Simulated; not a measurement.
# 72-atom supercell of rutile MgF2, part 2 of 3

unnamed code, PAW. The steps go on from the part before.

## 3. Single point with HSE06

File in.yaml:

```yaml
crystal:
  lattice:
    - [9.277031, 0.000000, 0.000000]
    - [0.000000, 9.277031, 0.000000]
    - [0.000000, 0.000000, 9.187052]
  atoms:
    - { symbol: Mg, position: [0.000000, 0.000000, 0.000000] }
    - { symbol: Mg, position: [0.000000, 0.000000, 0.333333] }
    - { symbol: Mg, position: [0.000000, 0.000000, 0.666667] }
    - { symbol: Mg, position: [0.000000, 0.500000, 0.000000] }
    - { symbol: Mg, position: [0.000000, 0.500000, 0.333333] }
    - { symbol: Mg, position: [0.000000, 0.500000, 0.666667] }
    - { symbol: Mg, position: [0.500000, 0.000000, 0.000000] }
    - { symbol: Mg, position: [0.500000, 0.000000, 0.333333] }
    - { symbol: Mg, position: [0.500000, 0.000000, 0.666667] }
    - { symbol: Mg, position: [0.500000, 0.500000, 0.000000] }
    - { symbol: Mg, position: [0.500000, 0.500000, 0.333333] }
    - { symbol: Mg, position: [0.500000, 0.500000, 0.666667] }
    - { symbol: Mg, position: [0.250000, 0.250000, 0.166667] }
    - { symbol: Mg, position: [0.250000, 0.250000, 0.500000] }
    - { symbol: Mg, position: [0.250000, 0.250000, 0.833333] }
    - { symbol: Mg, position: [0.250000, 0.750000, 0.166667] }
    - { symbol: Mg, position: [0.250000, 0.750000, 0.500000] }
    - { symbol: Mg, position: [0.250000, 0.750000, 0.833333] }
    - { symbol: Mg, position: [0.750000, 0.250000, 0.166667] }
    - { symbol: Mg, position: [0.750000, 0.250000, 0.500000] }
    - { symbol: Mg, position: [0.750000, 0.250000, 0.833333] }
    - { symbol: Mg, position: [0.750000, 0.750000, 0.166667] }
    - { symbol: Mg, position: [0.750000, 0.750000, 0.500000] }
    - { symbol: Mg, position: [0.750000, 0.750000, 0.833333] }
    - { symbol: F, position: [0.151690, 0.151690, 0.000000] }
    - { symbol: F, position: [0.151690, 0.151690, 0.333333] }
    - { symbol: F, position: [0.151690, 0.151690, 0.666667] }
    - { symbol: F, position: [0.151690, 0.651690, 0.000000] }
    - { symbol: F, position: [0.151690, 0.651690, 0.333333] }
    - { symbol: F, position: [0.151690, 0.651690, 0.666667] }
    - { symbol: F, position: [0.651690, 0.151690, 0.000000] }
    - { symbol: F, position: [0.651690, 0.151690, 0.333333] }
    - { symbol: F, position: [0.651690, 0.151690, 0.666667] }
    - { symbol: F, position: [0.651690, 0.651690, 0.000000] }
    - { symbol: F, position: [0.651690, 0.651690, 0.333333] }
    - { symbol: F, position: [0.651690, 0.651690, 0.666667] }
    - { symbol: F, position: [0.348310, 0.348310, 0.000000] }
    - { symbol: F, position: [0.348310, 0.348310, 0.333333] }
    - { symbol: F, position: [0.348310, 0.348310, 0.666667] }
    - { symbol: F, position: [0.348310, 0.848310, 0.000000] }
    - { symbol: F, position: [0.348310, 0.848310, 0.333333] }
    - { symbol: F, position: [0.348310, 0.848310, 0.666667] }
    - { symbol: F, position: [0.848310, 0.348310, 0.000000] }
    - { symbol: F, position: [0.848310, 0.348310, 0.333333] }
    - { symbol: F, position: [0.848310, 0.348310, 0.666667] }
    - { symbol: F, position: [0.848310, 0.848310, 0.000000] }
    - { symbol: F, position: [0.848310, 0.848310, 0.333333] }
    - { symbol: F, position: [0.848310, 0.848310, 0.666667] }
    - { symbol: F, position: [0.098310, 0.401690, 0.166667] }
    - { symbol: F, position: [0.098310, 0.401690, 0.500000] }
    - { symbol: F, position: [0.098310, 0.401690, 0.833333] }
    - { symbol: F, position: [0.098310, 0.901690, 0.166667] }
    - { symbol: F, position: [0.098310, 0.901690, 0.500000] }
    - { symbol: F, position: [0.098310, 0.901690, 0.833333] }
    - { symbol: F, position: [0.598310, 0.401690, 0.166667] }
    - { symbol: F, position: [0.598310, 0.401690, 0.500000] }
    - { symbol: F, position: [0.598310, 0.401690, 0.833333] }
    - { symbol: F, position: [0.598310, 0.901690, 0.166667] }
    - { symbol: F, position: [0.598310, 0.901690, 0.500000] }
    - { symbol: F, position: [0.598310, 0.901690, 0.833333] }
    - { symbol: F, position: [0.401690, 0.098310, 0.166667] }
    - { symbol: F, position: [0.401690, 0.098310, 0.500000] }
    - { symbol: F, position: [0.401690, 0.098310, 0.833333] }
    - { symbol: F, position: [0.401690, 0.598310, 0.166667] }
    - { symbol: F, position: [0.401690, 0.598310, 0.500000] }
    - { symbol: F, position: [0.401690, 0.598310, 0.833333] }
    - { symbol: F, position: [0.901690, 0.098310, 0.166667] }
    - { symbol: F, position: [0.901690, 0.098310, 0.500000] }
    - { symbol: F, position: [0.901690, 0.098310, 0.833333] }
    - { symbol: F, position: [0.901690, 0.598310, 0.166667] }
    - { symbol: F, position: [0.901690, 0.598310, 0.500000] }
    - { symbol: F, position: [0.901690, 0.598310, 0.833333] }
  symmetry: { detect: false }
kpoints:
  mp_grid: { grid: [1, 1, 1], shift: [0.25, 0.25, 0.25] }
hamiltonian:
  xc: hse06
scf:
  occupations: { method: fermi_dirac, width: 0.01 }
output:
  forces: true
  eigenvalues: true
  populations: true
  eigenstates: { kpoints: [[0.25, 0.25, 0.25]], e_range: [-6.0, 6.0], localisation: true }
```

Standard output:

```text
Pseudopotentials: kind: paw
Functional definition: HSE06
  parameter a = 0.25
  parameter omega = 0.11/bohr
  exchange = pbe_x - a*pbe_x_sr(omega) + a*exact_x_sr(omega)
  correlation = pbe_c
Crystal: 72 atoms, lattice volume = 790.668 Å³
Basis set: ecut = 420 eV, 15451 PW (Γ), exchange–correlation on 128×128×128 points (8 copies of the dense FFT grid, shifted against one another)
Bands: 360, of which v1, the nominal top of the filled ones, is band 288 counted from 1 (287 counted from 0)
Symmetry: 1 space group operations
k-points: 1
Non-local potential: Mg, projectors of the file, l = 0: 3, l = 1: 2, l = 2: 1
Non-local potential: F, projectors of the file, l = 0: 2, l = 1: 2, l = 2: 1
PAW form: soft (Blöchl's): semilocal exchange-correlation on the pseudo side does not see the compensation charge
PAW frozen core: Mg, regenerated for the run's functional, and the local potential with it (the file was generated under x = pbe(κ = 0.804, μ = 0.2195149727645171), c = pbe(β = 0.06672455060314922))
PAW frozen core: F, regenerated for the run's functional, and the local potential with it (the file was generated under x = pbe(κ = 0.804, μ = 0.2195149727645171), c = pbe(β = 0.06672455060314922))
PAW one-centre angular grid: Mg, 110 points (default); XC on 96 Gauss nodes
PAW one-centre angular grid: F, 110 points (default); XC on 64 Gauss nodes
Initial density: superposition of atomic densities (neutral atoms: chi_scale 0, normalization atom), corrected by the library's trained network
Initial wavefunctions: pseudopotential atomic-orbital guess
Functional: x = pbe(κ = 0.804, μ = 0.2195149727645171), c = pbe(β = 0.06672455060314922), warm-up for x = pbe(κ = 0.804, μ = 0.2195149727645171) + 0.25 (exact − pbe) at short range (hse, ω = 0.20786987370883472 Å⁻¹), c = pbe(β = 0.06672455060314922); HSE06 as pw.x's `hse` composes it (authors' and Libxc's form: `xc: wpbeh`)
SCF iter   1: F=—  HF=-85093.052405 eV  |F-HF|=—  |Δ(HF+E_count)|=         —  Δρ=7.33e-4  dr2=2.43e-3  ethr=1.77e-3  ⟨swp⟩=3.0  Hψ=2418  notcnv=0
preconditioner: auto → none  [insulator: Δε(μ)=7.739 eV  Ē_g=19.617 eV  σ=0.010 eV  W_gap=1.00  n_scr=250 (ndim 8)  ℏωp=25.9 eV  f_vac=0.093  D(μ)=0.00/eV (n_scr^D=0)]
SCF iter   2: F=-85093.058886 eV  HF=-85093.057219 eV  |F-HF|=1.67e-3  |Δ(HF+E_count)|=   4.81e-3  Δρ=3.38e-4  dr2=4.74e-4  ethr=4.21e-7  ⟨swp⟩=10.0  Hψ=1093  notcnv=0  defer=18
SCF 1 stopped early in 2 iterations: F = -85093.058886 eV  dr2 = 4.74e-4
Initial density: handed on by an earlier stage of this run
Initial wavefunctions: those handed on with the density
Functional: x = pbe(κ = 0.804, μ = 0.2195149727645171) + 0.25 (exact − pbe) at short range (hse, ω = 0.20786987370883472 Å⁻¹), c = pbe(β = 0.06672455060314922); HSE06 as pw.x's `hse` composes it (authors' and Libxc's form: `xc: wpbeh`)
Exchange kernel: α = 0.2500, screened, ω = 0.2079 Å⁻¹, Wigner–Seitz truncation, v(0) = 865.0955 eV·Å³, q-mesh 1×1×1, nearest image of the exchange supercell L = 9.19 Å, pair-density grid 45×45×45, without the augmentation charges, whose exchange is taken in its separable form (sized by the pseudopotential files, 64×64×64 at the most), smooth part of the exchange summed in real space on grids 50×52 [...]
Frozen-core exchange: fock
SCF iter   1: F=—  HF=-85095.597935 eV  |F-HF|=—  |Δ(HF+E_count)|=         —  Δρ=8.28e-3  dr2=4.63e-1  ethr=8.23e-7  ⟨swp⟩=9.0  Hψ=1708  notcnv=0
preconditioner: auto → none  [insulator: Δε(μ)=10.118 eV  Ē_g=22.559 eV  σ=0.010 eV  W_gap=1.00  n_scr=250 (ndim 8)  ℏωp=25.9 eV  f_vac=0.095  D(μ)=0.00/eV (n_scr^D=0)]
SCF iter   2: F=—  HF=-85095.458599 eV  |F-HF|=—  |Δ(HF+E_count)|=   1.39e-1  Δρ=4.84e-3  dr2=5.56e-2  ethr=8.23e-7  ⟨swp⟩=5.0  Hψ=1257  notcnv=0
SCF iter   3: F=—  HF=-85095.570388 eV  |F-HF|=—  |Δ(HF+E_count)|=   1.12e-1  Δρ=2.01e-3  dr2=2.12e-2  ethr=8.23e-7  ⟨swp⟩=5.0  Hψ=1212  notcnv=0
SCF iter   4: F=—  HF=-85095.563876 eV  |F-HF|=—  |Δ(HF+E_count)|=   6.51e-3  Δρ=4.93e-4  dr2=1.81e-3  ethr=8.23e-7  ⟨swp⟩=3.0  Hψ=945  notcnv=0
iter 5 solved again at ethr=1.87e-9 eV; its pass at ethr=2.21e-7 eV (dr2=1.08e-5 eV) is discarded
SCF iter   5: F=—  HF=-85095.563575 eV  |F-HF|=—  |Δ(HF+E_count)|=   3.00e-4  Δρ=5.35e-5  dr2=2.18e-4  ethr=1.87e-9  ⟨swp⟩=4.0  Hψ=1697  notcnv=0
SCF iter   6: F=—  HF=-85095.565121 eV  |F-HF|=—  |Δ(HF+E_count)|=   1.55e-3  Δρ=2.50e-4  dr2=3.23e-4  ethr=1.77e-9  ⟨swp⟩=5.0  Hψ=1247  notcnv=0
SCF iter   7: F=-85095.564992 eV  HF=-85095.565011 eV  |F-HF|=1.90e-5  |Δ(HF+E_count)|=   1.10e-4  Δρ=1.84e-5  dr2=7.04e-6  ethr=1.77e-9  ⟨swp⟩=4.0  Hψ=990  notcnv=0
SCF 2 stopped early in 7 iterations: F = -85095.564992 eV  dr2 = 7.04e-6
  Residual-converged pass: ⟨swp⟩=3.0  Hψ=903  notcnv=0  max |occ|·‖R‖ = 5.8e-6 eV (tolerance 6.7e-6 eV)  dr2=7.04e-6  dr2_onsite=1.48e-7  max |Δocc| = 0.0e0
hybrid outer 1: dexx = +1.299e-1 eV, tail = 6.45e-4 eV
SCF iter   1: F=—  HF=-85095.566421 eV  |F-HF|=—  |Δ(HF+E_count)|=         —  Δρ=6.00e-5  dr2=1.47e-5  ethr=5.60e-7  ⟨swp⟩=11.0  Hψ=823  notcnv=0
preconditioner: auto → none  [insulator: Δε(μ)=10.067 eV  Ē_g=22.498 eV  σ=0.010 eV  W_gap=1.00  n_scr=250 (ndim 8)  ℏωp=25.9 eV  f_vac=0.113  D(μ)=0.00/eV (n_scr^D=0)]
SCF iter   2: F=—  HF=-85095.566427 eV  |F-HF|=—  |Δ(HF+E_count)|=   5.72e-6  Δρ=3.36e-5  dr2=3.83e-6  ethr=2.44e-9  ⟨swp⟩=4.0  Hψ=1113  notcnv=0
SCF iter   3: F=—  HF=-85095.566427 eV  |F-HF|=—  |Δ(HF+E_count)|=   2.73e-8  Δρ=1.25e-5  dr2=7.04e-7  ethr=5.50e-10  ⟨swp⟩=4.0  Hψ=812  notcnv=0
SCF iter   4: F=—  HF=-85095.566430 eV  |F-HF|=—  |Δ(HF+E_count)|=   3.24e-6  Δρ=4.54e-6  dr2=8.36e-8  ethr=4.69e-11  ⟨swp⟩=6.0  Hψ=1206  notcnv=0  defer=6
SCF iter   5: F=-85095.566430 eV  HF=-85095.566430 eV  |F-HF|=1.80e-8  |Δ(HF+E_count)|=   4.74e-8  Δρ=2.41e-6  dr2=2.04e-8  ethr=1.16e-11  ⟨swp⟩=8.0  Hψ=922  notcnv=0  defer=2
SCF 3 converged in 5 iterations: F = -85095.566430 eV  dr2 = 2.04e-8
  Residual-converged pass: ⟨swp⟩=2.0  Hψ=556  notcnv=0  max |occ|·‖R‖ = 2.0e-6 eV (tolerance 2.7e-6 eV)  dr2=2.04e-8  dr2_onsite=3.00e-9  max |Δocc| = 0.0e0
hybrid outer 2: dexx = +3.789e-6 eV, tail = 1.94e-7 eV, Δε = 2.26e-3 eV (about 5.77e-5 eV left of the loop's levels), ΔF = 3.75e-3 eV/Å (tail 4.12e-4)
NSCF: frozen V_eff on 1 k-points
hybrid SCF converged: 2 outer / 12 inner (+2 warm-up), last move |dexx| = 3.79e-6 eV, tail = 1.94e-7 eV
Stability not checked: this state was not tested for a lower state beside it, because the functional holds exact exchange (a hybrid, or Hartree-Fock), whose exchange loop this test does not read (fock_operator; see scf.lower_state_search)
Free energy (F): -85095.566431 eV
Harris-Foulkes:  -85095.566431 eV  (|F-HF|=1.80e-8)
Internal energy: -85095.566431 eV  (E = F + TS)
E sigma→0 (E₀):  -85095.566431 eV
Fermi energy:    5.500761 eV
--- Per-component energies (eV) ---
  E_band       = -11517.605501
  E_kinetic    = 11935.265179
  E_local      = -63972.685561  (includes V_loc(G=0)·N_el)
  E_nonlocal   = 5726.196590
  E_hartree    = 23120.175934
  E_xc         = -3667.000019
  E_vxc        = -4664.849965  (∫ρ·V_xc dr)
  E_exx        = -2531.000904  (= α·E_x^exact, valence–valence)
  E_paw        = -15039.415331  (= ΣΔE_a)
  E_vpaw       = -1720.008322  (= ΣTr[D̂ρ^β])
  E_aug_tail   = 0.100124  (compensation charges beyond the density's cutoff)
  E_ewald      = -40664.915799
  E_core_change = -2.286645  (= ΣΔE_core)
  E_smearing   = -0.000000  (= −TS)
  E_closure    = 0.000001  (closes the sum)
  Σ components = -85095.566431   (vs F -85095.566431, Δ=0.00e0)
--- Forces (eV/Å), atoms counted from 1 ---
  atom   1  Mg     0.00000012    -0.00000040     0.00000050
  atom   2  Mg    -0.00000014     0.00000015     0.00005662
  atom   3  Mg     0.00000075     0.00000036    -0.00005653
  atom   4  Mg     0.00000057     0.00000015    -0.00000095
  atom   5  Mg    -0.00000053    -0.00000040     0.00005764
  atom   6  Mg    -0.00000017     0.00000021    -0.00005666
  atom   7  Mg     0.00000015     0.00000046     0.00000199
  atom   8  Mg    -0.00000000    -0.00000080     0.00005710
  atom   9  Mg     0.00000000     0.00000051    -0.00005563
  atom  10  Mg     0.00000015     0.00000076    -0.00000025
  atom  11  Mg     0.00000098    -0.00000014     0.00005641
  atom  12  Mg     0.00000018     0.00000046    -0.00005675
  atom  13  Mg     0.00000081    -0.00000003    -0.00005516
  atom  14  Mg    -0.00000009    -0.00000004     0.00000058
  atom  15  Mg     0.00000018     0.00000000     0.00005501
  atom  16  Mg    -0.00001090     0.00001076    -0.00005575
  atom  17  Mg    -0.00001044     0.00001014     0.00000011
  atom  18  Mg    -0.00001001     0.00001116     0.00005610
  atom  19  Mg     0.00001107    -0.00001155    -0.00005574
  atom  20  Mg     0.00001019    -0.00000964     0.00000018
  atom  21  Mg     0.00000997    -0.00001067     0.00005629
  atom  22  Mg    -0.00000041    -0.00000022    -0.00005679
  atom  23  Mg    -0.00000009    -0.00000048    -0.00000029
  atom  24  Mg     0.00000003    -0.00000124     0.00005482
  atom  25  F      0.00822266     0.00822046    -0.00001450
  atom  26  F      0.00821928     0.00821809     0.00001624
  atom  27  F      0.00822121     0.00822136    -0.00004162
  atom  28  F      0.00821974     0.00823181    -0.00001263
  atom  29  F      0.00821681     0.00822803     0.00001450
  atom  30  F      0.00822024     0.00823085    -0.00003920
  atom  31  F      0.00823099     0.00822109    -0.00001402
  atom  32  F      0.00823064     0.00821799     0.00001476
  atom  33  F      0.00822860     0.00821928    -0.00003840
  atom  34  F      0.00822286     0.00822211    -0.00001424
  atom  35  F      0.00822520     0.00822231     0.00001227
  atom  36  F      0.00822272     0.00822326    -0.00004144
  atom  37  F     -0.00822357    -0.00822167     0.00001073
  atom  38  F     -0.00822441    -0.00822155     0.00004271
  atom  39  F     -0.00822342    -0.00822244    -0.00001533
  atom  40  F     -0.00822869    -0.00821684     0.00001292
  atom  41  F     -0.00823102    -0.00821734     0.00004326
  atom  42  F     -0.00822820    -0.00821646    -0.00001367
  atom  43  F     -0.00821883    -0.00822689     0.00001303
  atom  44  F     -0.00822031    -0.00823038     0.00003689
  atom  45  F     -0.00821870    -0.00822945    -0.00001410
  atom  46  F     -0.00822221    -0.00822204     0.00001336
  atom  47  F     -0.00822203    -0.00822206     0.00004064
  atom  48  F     -0.00822042    -0.00822115    -0.00001545
  atom  49  F     -0.00811059     0.00811515    -0.00002956
  atom  50  F     -0.00811295     0.00811568     0.00000058
  atom  51  F     -0.00810930     0.00811786     0.00003116
  atom  52  F     -0.00811211     0.00811055    -0.00003010
  atom  53  F     -0.00811301     0.00811184     0.00000030
  atom  54  F     -0.00811056     0.00811305     0.00003320
  atom  55  F     -0.00811807     0.00812080    -0.00003346
  atom  56  F     -0.00812258     0.00812132    -0.00000166
  atom  57  F     -0.00812080     0.00812236     0.00003401
  atom  58  F     -0.00811616     0.00811005    -0.00003210
  atom  59  F     -0.00811490     0.00810834     0.00000239
  atom  60  F     -0.00811522     0.00811056     0.00003293
  atom  61  F      0.00811952    -0.00810661    -0.00003094
  atom  62  F      0.00811463    -0.00810927     0.00000068
  atom  63  F      0.00811702    -0.00811168     0.00003281
  atom  64  F      0.00812095    -0.00812048    -0.00003019
  atom  65  F      0.00812093    -0.00811899     0.00000084
  atom  66  F      0.00812198    -0.00811902     0.00003186
  atom  67  F      0.00811355    -0.00810821    -0.00002952
  atom  68  F      0.00810945    -0.00810909    -0.00000049
  atom  69  F      0.00811092    -0.00811138     0.00003045
  atom  70  F      0.00811046    -0.00811646    -0.00003222
  atom  71  F      0.00811049    -0.00811513    -0.00000160
  atom  72  F      0.00810903    -0.00811740     0.00003269
  max |Σ_I F_I| component: 2.17e-5 eV/Å
--- Band table (eV) ---
  k-point 0: bands = [... 276 lower levels ..., "0.0677", "0.0898", "0.1177", "0.1285", "0.1285", "0.1784", "0.1784", "0.2112", "0.2509", "0.2509", "0.2531", "0.4676", "10.5339", "11.7958", "11.7958", "11.8884", "12.8508", "12.9166", "12.9166", "13.6074", "13.6075", "13.7850", "13.9037", "14.4295", ... 60 higher levels ...]
--- Löwdin populations: 72 sites ---
  site symbol       q [e]
     0     Mg      8.3196
     1     Mg      8.3196
     2     Mg      8.3196
     3     Mg      8.3196
     4     Mg      8.3196
     5     Mg      8.3196
     6     Mg      8.3196
     7     Mg      8.3196
     8     Mg      8.3196
     9     Mg      8.3196
    10     Mg      8.3196
    11     Mg      8.3196
    12     Mg      8.3195
    13     Mg      8.3195
    14     Mg      8.3195
    15     Mg      8.3195
    16     Mg      8.3195
    17     Mg      8.3195
    18     Mg      8.3195
    19     Mg      8.3195
    20     Mg      8.3195
    21     Mg      8.3195
    22     Mg      8.3195
    23     Mg      8.3195
    24      F      7.7956
    25      F      7.7956
    26      F      7.7956
    27      F      7.7956
    28      F      7.7956
    29      F      7.7956
    30      F      7.7956
    31      F      7.7956
    32      F      7.7956
    33      F      7.7956
    34      F      7.7956
    35      F      7.7956
    36      F      7.7956
    37      F      7.7956
    38      F      7.7956
    39      F      7.7956
    40      F      7.7956
    41      F      7.7956
    42      F      7.7956
    43      F      7.7956
    44      F      7.7956
    45      F      7.7956
    46      F      7.7956
    47      F      7.7956
    48      F      7.7956
    49      F      7.7956
    50      F      7.7956
    51      F      7.7956
    52      F      7.7956
    53      F      7.7956
    54      F      7.7956
    55      F      7.7956
    56      F      7.7956
    57      F      7.7956
    58      F      7.7956
    59      F      7.7956
    60      F      7.7956
    61      F      7.7956
    62      F      7.7956
    63      F      7.7956
    64      F      7.7956
    65      F      7.7956
    66      F      7.7956
    67      F      7.7956
    68      F      7.7956
    69      F      7.7956
    70      F      7.7956
    71      F      7.7956
  spilling = 0.003719 (of n_electrons = 576.000000)
```

It took 5.7 min on 7 threads, shared host; peak memory 4.9 GiB.

At the single k point (¼, ¼, ¼) the filled levels end at 0.468 eV and the empty ones begin at 10.534 eV, a spacing of 10.07 eV.

The states next to the gap (eigenstates.tsv), from the top filled level:

```csv
level (eV),spin,filling,atoms sharing it,main element,its share,largest atom
-0.29,both,2.00,40.4,F,0.99,–
-0.29,both,2.00,40.4,F,0.99,–
-0.26,both,2.00,46.8,F,0.98,–
-0.22,both,2.00,45.3,F,0.99,–
-0.22,both,2.00,45.3,F,0.99,–
-0.21,both,2.00,48.7,F,0.99,–
0.00,both,2.00,48.5,F,0.99,–
10.07,both,0.00,70.9,F,0.73,–
```

(Part 2 of 3 ends here.)
